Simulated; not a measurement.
**AgSbO3: the cell at several levels of theory**

The task here is to estimate one member of a computed series from the others.

Code: an electronic-structure code. PAW datasets, plane waves, zero pressure. (Calculated; spin-unpolarised; the phase may be known or hypothetical.)

**The system as given**

This is the cell as the run starts from it, not yet at rest; its lengths are not the crystal's.

The symmetry is R-3 (No. 148, trigonal); conventional cell a = 5.215 Å, c = 14.393 Å, 11.30 Å³ an atom. Around Ag lie 6 O at 2.12–2.26 Å; around Sb lie 6 O at 1.92–2.14 Å; around O lie 2 Sb at 1.92–2.14 Å and 2 Ag at 2.12–2.26 Å.

Structure file:

```cif
data_structure
_symmetry_space_group_name_H-M 'P 1'
_symmetry_Int_Tables_number 1
_cell_length_a 5.6642
_cell_length_b 5.6642
_cell_length_c 5.6642
_cell_angle_alpha 54.818
_cell_angle_beta 54.818
_cell_angle_gamma 54.818
_cell_volume 113.00
loop_
_atom_site_label
_atom_site_type_symbol
_atom_site_fract_x
_atom_site_fract_y
_atom_site_fract_z
_atom_site_occupancy
Ag1 Ag 0.64400 0.64400 0.64400 1
Ag2 Ag 0.35600 0.35600 0.35600 1
Sb1 Sb 0.85400 0.85400 0.85400 1
Sb2 Sb 0.14600 0.14600 0.14600 1
O1 O 0.77800 0.43800 0.04900 1
O2 O 0.04900 0.77800 0.43800 1
O3 O 0.56200 0.95100 0.22200 1
O4 O 0.43800 0.04900 0.77800 1
O5 O 0.22200 0.56200 0.95100 1
O6 O 0.95100 0.22200 0.56200 1
```

The first run:

input.yaml reads:

```yaml
crystal:
  lattice:
    - [2.60745625, 1.5054155678, 4.7977195]
    - [-2.60745625, 1.5054155678, 4.7977195]
    - [0.0, -3.0108311357, 4.7977195]
  atoms:
    - { symbol: Ag, position: [0.644, 0.644, 0.644] }
    - { symbol: Ag, position: [0.356, 0.356, 0.356] }
    - { symbol: Sb, position: [0.854, 0.854, 0.854] }
    - { symbol: Sb, position: [0.146, 0.146, 0.146] }
    - { symbol: O, position: [0.778, 0.438, 0.049] }
    - { symbol: O, position: [0.049, 0.778, 0.438] }
    - { symbol: O, position: [0.562, 0.951, 0.222] }
    - { symbol: O, position: [0.438, 0.049, 0.778] }
    - { symbol: O, position: [0.222, 0.562, 0.951] }
    - { symbol: O, position: [0.951, 0.222, 0.562] }
kpoints:
  mp_grid: { grid: [6, 6, 6] }
hamiltonian:
  xc: pbe
scf:
  occupations: { method: fermi_dirac, width: 0.02 }
relax:
  f_tol: 0.005
  cell: {}
```

Command:

```sh
> dft run input.yaml --threads 4 --pin off --max-ram 7372MiB --backend cpu --events-out ev --progress --plain --runs-dir out
```

Steps of the session up to this table: PBE: cell and atoms; r2SCAN: cell and atoms; Relaxing with PBEsol; Relaxation with LDA.

One table of the session follows, with a row left open; its other results are not shown here.

| level | a (Å) | c (Å) | volume (Å³/atom) |
| --- | --- | --- | --- |
| PBE | 5.425 | 17.004 | 14.446 |
| r2SCAN | ? | ? | ? |
| PBEsol | 5.366 | 16.451 | 13.675 |
| LDA | 5.328 | 16.004 | 13.116 |

Q: Estimate the row for r2SCAN from the others.

**Answer.** a (Å): 5.341; c (Å): 16.772; volume (Å³/atom): 13.814. In the column «a (Å)» it lies between LDA (5.328) and PBEsol (5.366).

What this shows: From the start to the first minimum the volume moved by +27.8 %. LDA gives the smallest cell and PBE the largest; they differ by 10.1 % in volume, a mean of 3.3 % in length.

Wall time of the runs with 10 atoms in the input: PBEsol relaxation, 79 s; LDA relaxation, 1.9 min; PBE relaxation, 2.2 min; r2SCAN relaxation, 2.3 min. They ran on 4 threads of Arm Neoverse N1. The times give a sense of scale, and aren't a controlled comparison. The hosts were shared, and the program was a development build.
